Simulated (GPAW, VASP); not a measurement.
# OsTe2 and the functional, program beside program

It takes space group Fm-3m (No. 225, cubic). Conventional cell: a = 6.711 Å, b = 6.711 Å, c = 6.711 Å, α = 90.00°, β = 90.00°, γ = 90.00°. Around Os (site symmetry m-3m) lie 8 Te at 2.91 Å. Te (site symmetry -43m) has 4 Os at 2.91 Å as nearest neighbours.

The cell comes from a database or a generator and needn't be the stable form of this composition.

Kept alike: task band structure; k mesh 7 × 7 × 7; occupations fermi-dirac, width 0.05 eV; no spin polarisation. The mesh is that of the run's cell of 3 atoms. No spin-orbit coupling.

- A: GPAW; PAW data sets generated for this functional (BLYP, PBEsol); the program's PAW data sets (release 1.2.1) made for this functional (LDA, RPBE, revPBE); GPAW PAW data sets (gpaw-data 1.2.1) (PBE, r2SCAN), cutoff 600 eV
- B: VASP; PBE PAW files Os, Te, 520 eV (BLYP, PBE, PBEsol, RPBE, r2SCAN, revPBE); LDA PAW files Os, Te, 520 eV (LDA)

| functional | A: pressure (GPa) | B: pressure (GPa) |
| --- | --- | --- |
| BLYP | -1.91 | -0.55 |
| LDA | -14.48 | ? |
| PBE | -8.54 | -7.84 |
| PBEsol | -12.64 | -11.82 |
| RPBE | -6.64 | -6.09 |
| r2SCAN | -9.69 | -9.18 |
| revPBE | -7.18 | -6.59 |

Pressure is positive in compression; plane-wave values hold the error of the finite cutoff. Values on potentials made for another functional: A at r2SCAN; B at BLYP, PBEsol, RPBE, r2SCAN, revPBE. For a metal such a mesh leaves the last digits unconverged.

Q: Estimate the value left open.

A: In the median of the other rows B lies +0.64 GPa from the other column, which points to -13.84; the run gave -13.45 GPa, +0.39 from it.

Wall times: RPBE band structure in GPAW, 51 s on one thread; PBEsol band structure in GPAW, 54 s on one thread; r2SCAN band structure in GPAW, 2.6 min on one thread. Between them, the runs used one thread of AMD EPYC 7R13 (Zen 3) or Intel Xeon 6975P-C (Granite Rapids). Each time covers all that its run computed. The hosts were shared with other jobs, which can slow a run.
